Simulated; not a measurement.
**Ta started on an Al site in wurtzite AlN, 96 atoms, charge +2**

All numbers come from an electronic-structure code (PAW, plane waves, no spin–orbit coupling) at the single k point (¼, ¼, ¼) without its symmetry partners. The atoms were relaxed with PBEsol in a fixed cell; other functionals are single points on those atoms unless said otherwise. The valence top and gap of the host come from its small cell on a dense mesh, with the band extrema sought between the mesh points, lined up by the mean potential, PBEsol gap 4.09 eV, HSE06 gap 5.54 eV. The charge correction uses an assumed dielectric constant of 8.5.

Relaxed structure:

```
Al N Ta
1.0
     9.34145    0.00000    0.00000
     0.00000   10.78657    0.00000
     0.00000    0.00000    9.96706
Al N Ta
47 48 1
Direct
  0.16553 0.08242 0.24756
  0.16551 0.08240 0.74913
  0.99988 0.33265 0.24749
  0.99992 0.33248 0.74962
  0.49991 0.08256 0.24785
  0.49991 0.08254 0.74952
  0.32970 0.33133 0.24078
  0.32800 0.33051 0.75295
  0.16588 0.58396 0.24781
  0.16582 0.58405 0.74956
  0.99990 0.83339 0.24771
  0.99990 0.83334 0.74863
  0.83430 0.08245 0.24758
  0.83435 0.08239 0.74913
  0.67008 0.33133 0.24082
  0.67185 0.33048 0.75301
  0.49988 0.58741 0.24091
  0.49989 0.58911 0.75289
  0.33267 0.83464 0.24765
  0.33287 0.83471 0.74908
  0.83384 0.58399 0.24786
  0.83394 0.58405 0.74956
  0.66712 0.83466 0.24768
  0.66694 0.83472 0.74909
  0.99992 0.16586 0.49894
  0.99993 0.16638 0.99845
  0.33111 0.15971 0.50018
  0.33309 0.16485 0.99849
  0.16025 0.41846 0.50021
  0.16523 0.41757 0.99853
  0.99992 0.66763 0.49850
  0.99991 0.66739 0.99858
  0.66873 0.15972 0.50019
  0.66677 0.16485 0.99849
  0.49992 0.41682 0.00053
  0.32757 0.67205 0.50011
  0.33167 0.66786 0.99848
  0.16518 0.91660 0.49839
  0.16618 0.91660 0.99821
  0.83945 0.41846 0.50025
  0.83460 0.41760 0.99855
  0.67221 0.67207 0.50014
  0.66816 0.66786 0.99848
  0.49993 0.91654 0.49865
  0.49993 0.91635 0.99856
  0.83469 0.91663 0.49838
  0.83368 0.91661 0.99824
  0.99992 0.16687 0.18931
  0.99994 0.16686 0.68935
  0.33308 0.16566 0.18951
  0.33324 0.16694 0.68961
  0.16579 0.41717 0.18954
  0.16694 0.41669 0.68963
  0.99988 0.66658 0.18957
  0.99989 0.66638 0.68890
  0.66675 0.16566 0.18950
  0.66662 0.16692 0.68964
  0.49990 0.41684 0.19595
  0.49999 0.41679 0.68888
  0.33229 0.66742 0.18952
  0.33343 0.66667 0.68952
  0.16623 0.91661 0.18897
  0.16644 0.91660 0.68893
  0.83398 0.41722 0.18957
  0.83287 0.41666 0.68968
  0.66747 0.66744 0.18953
  0.66634 0.66670 0.68955
  0.49990 0.91664 0.18951
  0.49991 0.91683 0.68910
  0.83358 0.91663 0.18900
  0.83340 0.91660 0.68892
  0.16541 0.08276 0.43875
  0.16651 0.08342 0.93930
  0.99985 0.33257 0.43891
  0.99991 0.33339 0.93955
  0.49991 0.08402 0.43946
  0.49992 0.08322 0.93957
  0.32819 0.33058 0.43754
  0.33378 0.33357 0.94195
  0.16704 0.58298 0.43952
  0.16646 0.58344 0.93961
  0.99993 0.83281 0.43882
  0.99991 0.83329 0.93910
  0.83444 0.08282 0.43877
  0.83334 0.08342 0.93930
  0.67167 0.33052 0.43761
  0.66605 0.33356 0.94198
  0.49992 0.58898 0.43765
  0.49989 0.58295 0.94192
  0.33289 0.83494 0.43889
  0.33325 0.83348 0.93932
  0.83267 0.58302 0.43960
  0.83334 0.58344 0.93962
  0.66696 0.83498 0.43890
  0.66658 0.83349 0.93933
  0.49994 0.41692 0.49334
```

Chemical potentials μ are those of reference phases of the elements at zero temperature by the same functional (the usual solids, diamond for C, grey Sn, and the molecules H2, N2, O2, F2, Cl2, Br2 and S8).

```tsv
functional	E(defect) − E(host) − Σ nμ + q·E_VBM (eV)	monopole (eV)	alignment (eV)	formation energy at E_F = VBM (eV)	moment (μB)	wall time, shared host
PBEsol	-2.71	0.95	0.33	-1.43	0 (no spin)	8.7 s on NVIDIA H100 (relaxation)
```

Problem. Estimate the formation energy and moment that HSE06 gives on these atoms.

Solution. -2.95 eV at E_F = VBM (-4.26 eV before the monopole term 0.95 eV and the alignment 0.36 eV), moment 0 (no spin).

HSE06 one-electron levels near the gap (the ten most localised at most), from the host's valence top, not corrected for the charge's images:

```csv
level (eV),spin,filling,atoms sharing it,element of the atom with most weight
-0.30,both,2.00,48.7,spread
-0.21,both,2.00,48.5,spread
-0.10,both,2.00,40.4,spread
4.72,both,0.00,3.5,Ta
4.73,both,0.00,3.5,Ta
5.36,both,0.00,7.3,Ta
5.46,both,0.00,6.8,Ta
```

All elements are taken at their own reference at once; growth conditions shift these energies, within the limits that competing phases set.

The runs had no spin; a d shell or close levels can favour a state with a moment.

One k point and a cell of this size can leave errors of several tenths of an eV in such numbers.
